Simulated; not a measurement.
Put ZnPbO2 in P-6m2 (No. 187): Zn on 1b; Pb on 1e; O on 2i. A trial structure of ZnPbO2 was built thus: Zn between sheets of the AgF2 type, stage 1 (host PbO2; sites filled 1 of 1). A sheet's type names the database crystal that the layer was cut from.

Level of theory: DFT PBE, scalar-relativistic, plane waves, PAW. Cutoff 420 eV, Γ-centred mesh, Gaussian smearing, no spin polarisation.

The zero of energy is the elements' standard structures at the same level (O₂ as a molecule); no fitted shifts are applied.

**Question.** Give the relaxed lattice parameters and positions.

**Answer.**

Space group P-6m2 (No. 187). a = 3.219 Å, b = 3.219 Å, c = 6.698 Å, α = 90.00°, β = 90.00°, γ = 120.00°
| atom | site | symmetry | x | y | z |
| --- | --- | --- | --- | --- | --- |
| Zn | 1b | -6m2 | 0.0000 | 0.0000 | 0.5000 |
| Pb | 1e | -6m2 | 0.6667 | 0.3333 | 0.0000 |
| O | 2i | 3m. | 0.6667 | 0.3333 | 0.3311 |

Around Zn lie 6 O at 2.18 Å; Pb is surrounded by 2 O at 2.22 Å; O has 3 Zn at 2.18 Å, 1 Pb at 2.22 Å and 1 O at 2.26 Å. Another local minimum with the same sites may exist.

**Question.** Where does its energy lie, and is it a metal?

**Answer.** The energy over the elements is −0.64 eV/atom and the gap on the 18×18×8 mesh of the 4-atom cell is 0 eV (a metal). Whether it is stable depends on the other phases of the system, which aren't compared here.

The last run used Gaussian smearing of 0.10 eV. These runs have no spin–orbit coupling, which can matter for Pb. The zero gap may come from the functional, which often closes small gaps. A structure relaxed within its symmetry needn't be a true minimum.

Wall-clock times with 4 atoms in the input, where recorded: PBE single point, 1.9 s; PBE cell relaxation, 98 s. They ran on one thread of Intel Xeon 6975P-C (Granite Rapids). Launch command: `dft run input.yaml --threads 1 --pin off --max-ram 2048MiB --backend cpu --events-out ev --progress --plain --runs-dir out`. This isn't a like-for-like benchmark. The machines were shared, and the program was a development build.
